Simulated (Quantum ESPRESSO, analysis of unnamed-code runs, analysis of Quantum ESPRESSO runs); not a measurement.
# Substitutional Se in Si: charge-transition level against experiment (Quantum ESPRESSO), part 2 of 6

How near does this set-up come to the measured charge-transition level? Subject: substitutional Se in Si. Set-up: PBE, GBRV 1.5 PBE, 64-site cell, measured lattice, k: the zone centre alone then 2x2x2 shifted, dielectric constants 11.7 and 11.7 (handbook). The model is a cell of 64 host atoms with 1 Si taken out and 1 Se put in. The level is the Fermi energy at which two charge states have equal formation energy, after a correction for the images of the charge. The measured lattice removes the functional's error in the volume.

Quantum ESPRESSO 7.5; PBE, GBRV 1.5 PBE, 64-site cell, measured lattice, k: the zone centre alone then 2x2x2 shifted, dielectric constants 11.7 and 11.7 (handbook).

So far: The starting structure; Relaxation, charge +2.

### 2. Relaxation, charge +2 (continued)

Level of this step: Quantum ESPRESSO plane-wave DFT, PBE, GBRV 1.5 PBE potentials; relaxation of all atoms of a defect supercell (Quantum ESPRESSO).

The steps of the relaxation:

```csv
step,energy less that of the first step (eV)
0,0.0000
1,-0.8051
2,-1.2757
3,-1.4424
4,-1.4830
5,-1.5225
6,-1.5429
7,-1.5481
8,-1.5529
9,-1.5558
10,-1.5568
11,-1.5579
12,-1.5592
13,-1.5603
14,-1.5608
15,-1.5614
16,-1.5620
```

The atoms that moved most (Å):

```csv
atom,dx,dy,dz,length
Si4,-0.126,-0.075,-0.132,0.197
Si27,-0.137,0.116,0.072,0.194
Si42,0.065,-0.062,0.108,0.141
Si49,0.096,0.079,-0.048,0.133
Si15,-0.070,-0.056,0.024,0.093
Si5,-0.045,-0.054,0.054,0.089
Si23,-0.062,0.052,-0.003,0.081
Si37,-0.010,-0.021,-0.075,0.079
```

Neighbours of Se8 at the end:

```csv
atom,distance (Å)
Si49,2.507
Si42,2.513
Si27,2.520
Si4,2.533
Si53,3.862
Si38,3.862
Si46,3.863
Si31,3.864
Si23,3.865
Si37,3.865
Si21,3.867
Si15,3.869
Si14,3.871
Si7,3.871
Si6,3.872
Si5,3.874
```

From the first step to the last the energy fell by 1.562 eV, and the largest move was 0.20 Å (Si4 and 1 other atom alike). Judged within 0.08 Å, the space group went from P1 to P-43m.

### 3. Single point, charge +2

The relaxed structure is kept, and the final numbers are taken at the final level and k-points.

This step: Quantum ESPRESSO plane-wave DFT, PBE, GBRV 1.5 PBE potentials; single point of a defect supercell.

pw.in reads:

```
&CONTROL
  calculation = 'scf'
  prefix = 'pwscf'
  outdir = './tmp'
  pseudo_dir = './pseudo'
  tprnfor = .true.
  disk_io = 'low'
/
&SYSTEM
  ibrav = 0
  nat = 64
  ntyp = 2
  ecutwfc = 45
  ecutrho = 360
  nbnd = 132
  occupations = 'smearing'
  smearing = 'fd'
  degauss = 0.00073499
  tot_charge = 2
  nosym = .true.
/
&ELECTRONS
  conv_thr = 6d-08
  electron_maxstep = 100
  mixing_beta = 0.5
/
ATOMIC_SPECIES
Si    28.0850 si_pbe_v1.uspp.F.UPF
Se    78.9710 se_pbe_v1.uspp.F.UPF
CELL_PARAMETERS angstrom
  10.8619200000    0.0000000000    0.0000000000
   0.0000000000   10.8619200000    0.0000000000
   0.0000000000    0.0000000000   10.8619200000
ATOMIC_POSITIONS crystal
Si     0.0001552519   -0.0000804680    0.2481467474
Si    -0.0001890234    0.2481461039   -0.0006790943
[... 1 atom line left out ...]
Si     0.2407305277    0.2404246009    0.2408471660
Si     0.1233371451    0.1232940163    0.3778648349
Si     0.1235207009    0.3768833992    0.1230044420
[... 1 atom line left out ...]
Se     0.3758106925    0.3752185084    0.3748235053
[... 5 atom lines left out ...]
Si     0.1231371490    0.3714578356    0.6260693515
Si     0.3716446076    0.1231153736    0.6264005804
[... 5 atom lines left out ...]
Si     0.1233567615    0.6262580236    0.3715674041
[... 1 atom line left out ...]
Si     0.3718705267    0.6264570047    0.1229084698
[... 3 atom lines left out ...]
Si     0.2409049770    0.5084668432    0.5084681804
[... 3 atom lines left out ...]
Si     0.3767656426    0.6265754823    0.6265747911
[... 10 atom lines left out ...]
Si     0.5086471787    0.2408641747    0.5083748680
[... 6 atom lines left out ...]
Si     0.5086831256    0.5084065764    0.2411650952
[... 14 atom lines left out ...]
Si     0.8750106855    0.8751498475    0.8745816778
K_POINTS automatic
2 2 2 1 1 1
```

pp_potential.in reads:

```
&INPUTPP
  prefix = 'pwscf'
  outdir = './tmp'
  filplot = 'potential.dat'
  plot_num = 11
/
&PLOT
  nfile = 1
  filepp(1) = 'potential.dat'
  iflag = 3
  output_format = 6
  fileout = 'potential.cube'
/
```

On the command line:

```sh
$ OMP_NUM_THREADS=1 mpirun -n 4 pw.x -nk 2 -in pw.in > pw.out
$ OMP_NUM_THREADS=1 mpirun -n 4 pp.x -in pp_potential.in > pp_potential.out
```

The log of the run:

```text
[banner, memory and clock lines left out]
          URL

     bravais-lattice index     =            0
     lattice parameter (alat)  =      20.5261  a.u.
     unit-cell volume          =    8648.0143 (a.u.)^3
     number of atoms/cell      =           64
     number of atomic types    =            2
     number of electrons       =       256.00
     number of Kohn-Sham states=          132
     kinetic-energy cutoff     =      45.0000  Ry
     charge density cutoff     =     360.0000  Ry
     scf convergence threshold =      6.0E-08
     mixing beta               =       0.5000
     number of iterations used =            8  plain     mixing
     Exchange-correlation= SLA  PW   PBE  PBE
                           (   1   4   3   4   0   0   0)

     celldm(1)=  20.526054  celldm(2)=   0.000000  celldm(3)=   0.000000
     celldm(4)=   0.000000  celldm(5)=   0.000000  celldm(6)=   0.000000

     crystal axes: (cart. coord. in units of alat)
               a(1) = (   1.000000   0.000000   0.000000 )
               a(2) = (   0.000000   1.000000   0.000000 )
               a(3) = (   0.000000   0.000000   1.000000 )

     reciprocal axes: (cart. coord. in units 2 pi/alat)
               b(1) = (  1.000000  0.000000  0.000000 )
               b(2) = (  0.000000  1.000000  0.000000 )
               b(3) = (  0.000000  0.000000  1.000000 )

     PseudoPot. # 1 for Si read from file:
     si_pbe_v1.uspp.F.UPF
     Pseudo is Ultrasoft + core correction, Zval =  4.0
     Generated by new atomic code, or converted to UPF format
     Using radial grid of  899 points,  6 beta functions with:
                l(1) =   0
                l(2) =   0
                l(3) =   1
                l(4) =   1
                l(5) =   2
                l(6) =   2
     Q(r) pseudized with  8 coefficients,  rinner =    0.900   0.900   0.900
                                                       0.900   0.900

     PseudoPot. # 2 for Se read from file:
     se_pbe_v1.uspp.F.UPF
     Pseudo is Ultrasoft + core correction, Zval =  6.0
     Generated by new atomic code, or converted to UPF format
     Using radial grid of  877 points,  6 beta functions with:
                l(1) =   0
                l(2) =   0
                l(3) =   1
                l(4) =   1
                l(5) =   2
                l(6) =   2
     Q(r) pseudized with  8 coefficients,  rinner =    1.300   1.300   1.300
                                                       1.300   1.300

     atomic species   valence    mass     pseudopotential
     Si                4.00    28.08500     Si( 1.00)
     Se                6.00    78.97100     Se( 1.00)

     No symmetry found

   Cartesian axes

     site n.     atom                  positions (alat units)
         1        Si     tau(   1) = (   0.0001553  -0.0000805   0.2481467  )
         2        Si     tau(   2) = (  -0.0001890   0.2481461  -0.0006791  )
         3        Si     tau(   3) = (   0.2485660  -0.0009446  -0.0007690  )
         4        Si     tau(   4) = (   0.2407305   0.2404246   0.2408472  )
         5        Si     tau(   5) = (   0.1233371   0.1232940   0.3778648  )
         6        Si     tau(   6) = (   0.1235207   0.3768834   0.1230044  )
         7        Si     tau(   7) = (   0.3769184   0.1229381   0.1231327  )
         8        Se     tau(   8) = (   0.3758107   0.3752185   0.3748235  )
         9        Si     tau(   9) = (  -0.0001107  -0.0003468   0.7494813  )
        10        Si     tau(  10) = (  -0.0021519   0.2494420   0.4998474  )
        11        Si     tau(  11) = (   0.2497871  -0.0018525   0.4998865  )
[...]
60        Si     tau(  60) = (   0.7501659   0.7500138   0.7499581  )
        61        Si     tau(  61) = (   0.6253855   0.6249069   0.8741614  )
        62        Si     tau(  62) = (   0.6251305   0.8741222   0.6248651  )
        63        Si     tau(  63) = (   0.8744259   0.6251011   0.6248785  )
        64        Si     tau(  64) = (   0.8750107   0.8751498   0.8745817  )

     number of k points=     4  Fermi-Dirac smearing, width (Ry)=  0.0007
                       cart. coord. in units 2pi/alat
        k(    1) = (   0.2500000   0.2500000   0.2500000), wk =   0.5000000
        k(    2) = (   0.2500000   0.2500000  -0.2500000), wk =   0.5000000
        k(    3) = (   0.2500000  -0.2500000   0.2500000), wk =   0.5000000
        k(    4) = (   0.2500000  -0.2500000  -0.2500000), wk =   0.5000000

     Dense  grid:   996923 G-vectors     FFT dimensions: ( 125, 125, 125)

     Smooth grid:   351963 G-vectors     FFT dimensions: (  90,  90,  90)

     Initial potential from superposition of free atoms

     starting charge     257.9576, renormalised to     256.0000
     Starting wfcs are  256 randomized atomic wfcs

     Self-consistent Calculation

     iteration #  1     ecut=    45.00 Ry     beta= 0.50
     Davidson diagonalization with overlap
     ethr =  1.00E-02,  avg # of iterations =  2.0

     Threshold (ethr) on eigenvalues was too large:
     Diagonalizing with lowered threshold

     Davidson diagonalization with overlap
     ethr =  7.89E-04,  avg # of iterations =  1.0

     total energy              =    -648.90850261 Ry
     estimated scf accuracy    <       2.16410227 Ry

     iteration #  2     ecut=    45.00 Ry     beta= 0.50
     Davidson diagonalization with overlap
     ethr =  8.45E-04,  avg # of iterations =  6.8

     total energy              =    -648.80874382 Ry
     estimated scf accuracy    <       1.05855337 Ry

     iteration #  3     ecut=    45.00 Ry     beta= 0.50
     Davidson diagonalization with overlap
     ethr =  4.13E-04,  avg # of iterations =  9.5

     total energy              =    -648.98790666 Ry
     estimated scf accuracy    <       0.70433481 Ry

     iteration #  4     ecut=    45.00 Ry     beta= 0.50
     Davidson diagonalization with overlap
     ethr =  2.75E-04,  avg # of iterations =  7.8

     total energy              =    -649.06339456 Ry
     estimated scf accuracy    <       0.03348194 Ry

     iteration #  5     ecut=    45.00 Ry     beta= 0.50
     Davidson diagonalization with overlap
     ethr =  1.31E-05,  avg # of iterations =  9.0

     total energy              =    -649.07238280 Ry
     estimated scf accuracy    <       0.00329848 Ry

     iteration #  6     ecut=    45.00 Ry     beta= 0.50
     Davidson diagonalization with overlap
     ethr =  1.29E-06,  avg # of iterations =  4.0

     total energy              =    -649.07282334 Ry
     estimated scf accuracy    <       0.00048575 Ry

     iteration #  7     ecut=    45.00 Ry     beta= 0.50
     Davidson diagonalization with overlap
     ethr =  1.90E-07,  avg # of iterations =  5.0

     total energy              =    -649.07298781 Ry
     estimated scf accuracy    <       0.00006332 Ry

     iteration #  8     ecut=    45.00 Ry     beta= 0.50
     Davidson diagonalization with overlap
     ethr =  2.47E-08,  avg # of iterations =  3.0

     total energy              =    -649.07300069 Ry
     estimated scf accuracy    <       0.00002269 Ry

     iteration #  9     ecut=    45.00 Ry     beta= 0.50
     Davidson diagonalization with overlap
     ethr =  8.86E-09,  avg # of iterations =  3.0

     total energy              =    -649.07300624 Ry
     estimated scf accuracy    <       0.00000215 Ry

     iteration # 10     ecut=    45.00 Ry     beta= 0.50
     Davidson diagonalization with overlap
     ethr =  8.38E-10,  avg # of iterations =  3.2

     total energy              =    -649.07300715 Ry
     estimated scf accuracy    <       0.00000158 Ry

     iteration # 11     ecut=    45.00 Ry     beta= 0.50
     Davidson diagonalization with overlap
     ethr =  6.16E-10,  avg # of iterations =  3.0

     total energy              =    -649.07300745 Ry
     estimated scf accuracy    <       0.00000023 Ry

     iteration # 12     ecut=    45.00 Ry     beta= 0.50
     Davidson diagonalization with overlap
     ethr =  8.88E-11,  avg # of iterations =  5.0

     End of self-consistent calculation

          k = 0.2500 0.2500 0.2500 ( 44077 PWs)   bands (ev):

    -8.6270  -5.4388  -4.9862  -4.9851  -4.8144  -4.4733  -4.4724  -4.3832
    -4.0316  -3.9430  -3.9419  -3.7998  -3.5684  -3.5678  -3.4921  -3.4862
    -3.4846  -3.3022  -3.2956  -3.2950  -3.0823  -2.8008  -2.8002  -2.7132
    -2.4788  -2.4785  -2.2838  -2.2709  -2.2704  -2.2421  -2.2257  -2.2241
    -1.4482  -0.8402  -0.8352  -0.6878  -0.6871  -0.6811  -0.6466  -0.5743
    -0.5731  -0.5523  -0.5374  -0.5368  -0.5007  -0.3842  -0.3825   0.1904
     0.2537   0.3057   0.3082   0.4052   0.4065   0.4080   1.1129   1.2730
     1.2750   1.4506   1.4515   1.4810   1.8009   1.8024   1.8046   2.1775
     2.1907   2.1913   2.2292   2.2362   2.2369   2.5678   2.6100   2.6112
     2.8212   2.8322   2.8338   2.9276   2.9277   2.9335   2.9631   2.9881
[...]
6.6659   7.1556   7.1560   7.3246

          k = 0.2500 0.2500-0.2500 ( 44077 PWs)   bands (ev):

[...]
6.6638   7.1582   7.1591   7.3300

          k = 0.2500-0.2500 0.2500 ( 44077 PWs)   bands (ev):

[...]
6.6642   7.1584   7.1586   7.3290

          k = 0.2500-0.2500-0.2500 ( 44077 PWs)   bands (ev):

[...]
3.4862   3.4958   3.5623   3.5633   3.5734   3.6958   3.8559   3.8566
     3.8938   3.9464   3.9497   3.9925   3.9938   4.0304   4.2210   4.2520
     4.2531   4.3002   4.3152   4.3204   4.3490   4.3503   4.3766   4.5954
     4.6183   4.6196   4.6922   4.8470   4.8475   4.8929   4.9339   4.9976
     5.0003   5.1097   5.1131   5.4243   5.4249   5.4796   5.9047   5.9074
     6.6642   7.1579   7.1584   7.3283

     the Fermi energy is     6.4202 ev

!    total energy              =    -649.07300751 Ry
     estimated scf accuracy    <       0.00000005 Ry
     smearing contrib. (-TS)   =      -0.00000000 Ry
     internal energy E=F+TS    =    -649.07300751 Ry

     The total energy is F=E-TS. E is the sum of the following terms:
     one-electron contribution =     160.92943246 Ry
     hartree contribution      =      37.13144777 Ry
     xc contribution           =    -299.87361773 Ry
     ewald contribution        =    -547.26027001 Ry

     convergence has been achieved in  12 iterations

     Forces acting on atoms (cartesian axes, Ry/au):

     atom    1 type  1   force =    -0.00053842   -0.00057839    0.00117673
     atom    2 type  1   force =     0.00007618    0.00100290   -0.00006646
     atom    3 type  1   force =     0.00067271    0.00014593    0.00013363
     atom    4 type  1   force =     0.00421998    0.00461278    0.00480238
     atom    5 type  1   force =    -0.00186943   -0.00192531    0.00130233
     atom    6 type  1   force =    -0.00175458    0.00251161   -0.00195712
     atom    7 type  1   force =     0.00317325   -0.00176188   -0.00219422
     atom    8 type  2   force =    -0.00229303   -0.00137624   -0.00028452
     atom    9 type  1   force =    -0.00023858   -0.00034547    0.00092979
     atom   10 type  1   force =    -0.00054185    0.00098361   -0.00101850
[...]
atom   60 type  1   force =     0.00073104    0.00083476    0.00037459
     atom   61 type  1   force =    -0.00010577    0.00007967   -0.00017094
     atom   62 type  1   force =     0.00026379    0.00024707   -0.00000181
     atom   63 type  1   force =     0.00027877    0.00011185    0.00014807
     atom   64 type  1   force =     0.00010297   -0.00035182   -0.00018243

     Total force =     0.016352     Total SCF correction =     0.000433
```

[end of part 2 of 6]

[Logs are printed without paths, hosts, clocks, repeated set-up lines and the standing remarks that a program may print on its own settings, such as how far it seeks lower states.]

[Hosts, paths, dates, database ids (printed as entryN), source tags and the programs' standing remarks are cut or masked in the printed files.]

[For some hosts the program warned that the k-mesh of the response run may be too coarse for force constants and the static dielectric constant; such warnings are not shown here.]
